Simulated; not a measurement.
PtRh:

```
Rh Pt
1.0
     0.00000    2.43486    2.43486
     2.43486    0.00000    2.43486
     2.43486    2.43486    0.00000
Rh Pt
1 1
Direct
  0.50000 0.50000 0.50000
  0.00000 0.00000 0.00000
```

The cell was built by a generator and needn't be a form met in nature.

| Property | Result |
| --- | --- |
| Program | unnamed code |
| Task | relaxation of cell and atoms |
| Functional | HF |
| Potentials or basis | built-in PAW |
| Cutoff | 420 eV (not typed: the program's choice for these potentials) |
| k mesh | 5 × 5 × 5 |
| Occupations | fermi-dirac, width 0.05 eV |
| Spin | no spin polarisation |

At the start: volume 14.44 Å³/atom.

Problem. Where does the relaxation end?

Solution. It ends after 8 steps and the volume is 18.72 Å³/atom (+29.7 %); space group Fm-3m (No. 225, to 0.05 Å).

Step by step:
| step | energy change (eV) | largest force (eV/Å) | volume (Å³) |
| --- | --- | --- | --- |
| 1 | 0.0000 | 0.0000 | 28.87 |
| 2 | -2.2337 | 0.0000 | 33.30 |
| 3 | -2.4591 | 0.0000 | 37.57 |
| 4 | -2.4601 | 0.0000 | 37.36 |
| 5 | -2.4602 | 0.0000 | 37.31 |
| 6 | -2.4745 | 0.0000 | 37.31 |
| 7 | -2.4746 | 0.0000 | 37.44 |
| 8 | -2.4746 | 0.0000 | 37.44 |

Final structure:
```cif
data_structure
_symmetry_space_group_name_H-M 'P 1'
_symmetry_Int_Tables_number 1
_cell_length_a 3.7550
_cell_length_b 3.7550
_cell_length_c 3.7550
_cell_angle_alpha 60.000
_cell_angle_beta 60.000
_cell_angle_gamma 60.000
_cell_volume 37.44
loop_
_atom_site_label
_atom_site_type_symbol
_atom_site_fract_x
_atom_site_fract_y
_atom_site_fract_z
_atom_site_occupancy
Rh1 Rh 0.50000 0.50000 0.50000 1
Pt1 Pt 0.00000 0.00000 0.00000 1
```

Caveat: the k mesh is coarse (spacing up to 0.45 Å⁻¹), so the values aren't converged, least of all with exact exchange; the volume moved by over 15 %; the plane-wave basis is chosen anew once the cell has moved, so the energies of steps on either side of that aren't comparable; the PAW data sets come from PBE, with cores solved anew for the run's functional, which leaves a small shift of forces and pressure.

Run time: a run of the HF cell relaxation behind this (2 atoms in its input) took 3 min on 2 threads of Arm Neoverse N1, with a peak memory of 0.91 GiB. The command was `dft run input.yaml --threads 2 --pin off --max-ram 5632MiB --backend cpu --events-out ev --progress --plain --runs-dir out`. The host was shared with other jobs. The program was a development build.
